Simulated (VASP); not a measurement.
# BN: relaxation of the cell

BN, P6_3/mmc (no. 194), 4 atoms in the cell. PBE; PAW potentials N, B (PBE set).

The cell is changed on purpose: volume scaled by 1.06.

What the run is for: cell; Relaxation passes: 3.

## Input

INCAR.step1:
```
GGA = PE ; ISMEAR = 0
SIGMA = 0.03 ; LWAVE = F
LCHARG = F ; NSW = 80
PREC = Accurate ; LASPH = T
LREAL = F ; ALGO = Normal
EDIFF = 1E-7 ; NELM = 120
GGA_COMPAT = F ; IBRION = 2
ISIF = 3 ; EDIFFG = -0.002
NELMIN = 4 ; ENCUT = 840
EFERMI = MIDGAP ; POTIM = 0.5
```

INCAR.step4, as INCAR.step1 but for:
```
- NSW = 80
- IBRION = 2
- ISIF = 3
- EDIFFG = -0.002
- NELMIN = 4
- POTIM = 0.5
+ ISIF = 2
```

KPOINTS:
```
Automatic mesh
0
Gamma
  12 12 4
  0 0 0
```

POSCAR.step1:
```
BN
1.0
    2.5472375375      0.0000000000      0.0000000000
   -1.2736187687      2.2059724170      0.0000000000
    0.0000000000      0.0000000000      6.7658448057
N B
2 2
Direct
    0.6666666667      0.3333333333      0.2500000000
    0.3333333333      0.6666666667      0.7500000000
    0.6666666667      0.3333333333      0.7500000000
    0.3333333333      0.6666666667      0.2500000000
```

Commands (each step's output is kept before the next begins):
```
cat potpaw_PBE.64/N/POTCAR potpaw_PBE.64/B/POTCAR > POTCAR
cp INCAR.step1 INCAR
cp POSCAR.step1 POSCAR
mpirun -np 1 vasp_std > vasp.out
cp CONTCAR POSCAR
mpirun -np 1 vasp_std > vasp.out
cp CONTCAR POSCAR
mpirun -np 1 vasp_std > vasp.out
cp CONTCAR POSCAR
cp INCAR.step4 INCAR
mpirun -np 1 vasp_std > vasp.out
```

## Result

- Volume (A^3): 45.214
- Pressure left (GPa): 0.00
- Ionic steps: 46
- SCF steps in all: 336

Ionic steps, the passes one after another, each with its plane waves set up anew:

| Step | Energy (eV) | Volume (A^3/atom) | Pressure (GPa) | SCF steps |
|---|---|---|---|---|
| 1 | -35.14315 | 9.5046 | -8.17 | 14 |
| 2 | -35.02813 | 8.8476 | 20.37 | 9 |
| 3 | -35.18774 | 9.2733 | 0.64 | 9 |
| 4 | -35.18777 | 9.2681 | 0.85 | 5 |
| 5 | -35.19049 | 9.3191 | 0.79 | 7 |
| 6 | -35.19760 | 9.4720 | 0.63 | 9 |
| 7 | -35.20775 | 9.7777 | 0.38 | 9 |
| 8 | -35.21699 | 10.3893 | 0.06 | 10 |
| 9 | -35.21809 | 10.6259 | -0.02 | 9 |
| 10 | -35.21836 | 10.8114 | -0.07 | 9 |
| 37 | -35.22572 | 11.2153 | -0.09 | 6 |
| 38 | -35.22572 | 11.2194 | -0.11 | 6 |
| 39 | -35.22572 | 11.2201 | -0.10 | 4 |
| 40 | -35.22572 | 11.2223 | -0.10 | 5 |
| 41 | -35.22572 | 11.2266 | -0.10 | 6 |
| 42 | -35.22573 | 11.2351 | -0.09 | 6 |
| 43 | -35.22574 | 11.2522 | -0.07 | 6 |
| 44 | -35.22575 | 11.2863 | -0.03 | 7 |
| 45 | -35.22573 | 11.3546 | 0.05 | 8 |
| 46 | -35.22575 | 11.3035 | -0.01 | 8 |

The volume after each pass is 10.8399, 11.1678, 11.3035 A^3/atom.

Limits: The layers (or molecules) are held by dispersion, which PBE lacks or has only in part, so their distance isn't the crystal's.

VASP 6.6.1 took 725 s on 1 core (Intel Xeon Platinum 8488C (Sapphire Rapids)), a shared host.
